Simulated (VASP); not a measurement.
Wanted: the native input for a VASP 6.6.1 run.

- Task: relaxation of cell and atoms
- Functional: PBE
- Potentials or basis: VASP PAW PBE potentials, release 64 (Si, Mo_sv)
- Cutoff: 520 eV
- k mesh: 5 × 5 × 5
- Occupations: gaussian, width 0.15 eV
- Spin: no spin polarisation
- Further INCAR settings: PREC = Normal; ALGO = Fast; EDIFF = 0.0001; IBRION = 2; EDIFFG = -0.08; NSW = 24; ISIF = 3

The structure of SiMo3 lies in POSCAR:

```
SiMo3
1.0
    4.0538163600      0.0000000000      0.0000000000
    0.0000000000      4.0538163600      0.0000000000
    0.0000000000      0.0000000000      4.0538163600
Si Mo
1 3
Direct
    0.0000000000      0.0000000000      0.0000000000
    0.0000000000      0.5000000000      0.5000000000
    0.5000000000      0.0000000000      0.5000000000
    0.5000000000      0.5000000000      0.0000000000
```

The cell was built by a generator and needn't be a form met in nature.

These files were run (other wordings do the same):

INCAR

```
SYSTEM = SiMo3
PREC = Normal
ENCUT = 520
EDIFF = 1E-4
ISMEAR = 0
SIGMA = 0.15
LREAL = .FALSE.
LASPH = .TRUE.
NELM = 60
ALGO = Fast
ISIF = 3
LWAVE = .FALSE.
LCHARG = .FALSE.
GGA = PE
IBRION = 2
NSW = 24
EDIFFG = -0.08
```

KPOINTS

```
regular mesh
0
G
  5 5 5
  0 0 0
```

Potentials or basis: VASP PAW PBE potentials, release 64 (Si, Mo_sv).

Command:

```bash
$ cat potpaw_PBE.64/Si/POTCAR potpaw_PBE.64/Mo_sv/POTCAR > POTCAR
$ mpirun -np 1 vasp_std > vasp.out
```

It gave:

```yaml
Relaxed_volume: 15.04 Å³/atom
Relaxed_cell: a = 3.919 Å, b = 3.919 Å, c = 3.919 Å, α = 90.00°, β = 90.00°, γ = 90.00°
Space_group_after_relaxing_to_0.05_Å: Pm-3m (No. 221)
Energy_gained_by_relaxing: 107.9 meV/atom
Ionic_steps: 4
Pressure_after_relaxing: -0.7 GPa
Band_gap_on_the_k_mesh: none (metal or under the smearing width)
```

Run time: 29 s on 1 thread of Intel(R) Xeon(R) Platinum 8488C (Sapphire Rapids), with other jobs on the host, peak memory 0.14 GiB.
